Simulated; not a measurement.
Cu Kα1 powder pattern (kinematic, no thermal factors).
```
2θ (°)  relative intensity
 24.09                   4
 25.31                  44
 29.09                 100
 38.94                  33
 41.61                  53
 49.33                  30
 51.97                  13
 60.31                  16
 60.66                  23
 66.46                  12
 68.33                  15
 68.67                  20
 74.14                  12
 82.17                   2
 83.60                  11
 89.42                   4
```

The pattern is computed from a structure relaxed with DFT PBE, scalar-relativistic, plane waves, PAW. No spin polarisation. Its elements are Ga, O.

Question: Give the structure.

Answer: Ga2O3.
Space group I4/mmm (No. 139). a = 4.337 Å, b = 4.337 Å, c = 7.033 Å, α = 90.00°, β = 90.00°, γ = 90.00°
```json
{"atom": "Ga", "site": "4c", "symmetry": "mmm.", "x": "0.0000", "y": "0.5000", "z": "0.0000"}
{"atom": "O", "site": "2a", "symmetry": "4/mmm", "x": "0.0000", "y": "0.0000", "z": "0.0000"}
{"atom": "O", "site": "4d", "symmetry": "-4m2", "x": "0.0000", "y": "0.5000", "z": "0.2500"}
```

A pattern alone doesn't exclude other cells with like lines; this is the one computed.

Another cell of Ga2O3 relaxed alike, in R3m, lies 0.91 eV/atom lower, so this cell isn't the stable form at this level.

The structure comes from a generated guess; another structure or a mixture of phases may lie lower.

Wall time of the runs with 5 atoms in the input, where recorded: PBE cell relaxation (2 runs), 53 to 57 s each; PBE single point, 2.5 min. They ran on one thread of Intel Xeon Platinum 8259CL (Skylake/Cascade Lake) or Intel Xeon Platinum 8488C (Sapphire Rapids). This isn't a like-for-like benchmark. The hosts were shared, so the times are rough. The program was a development build.
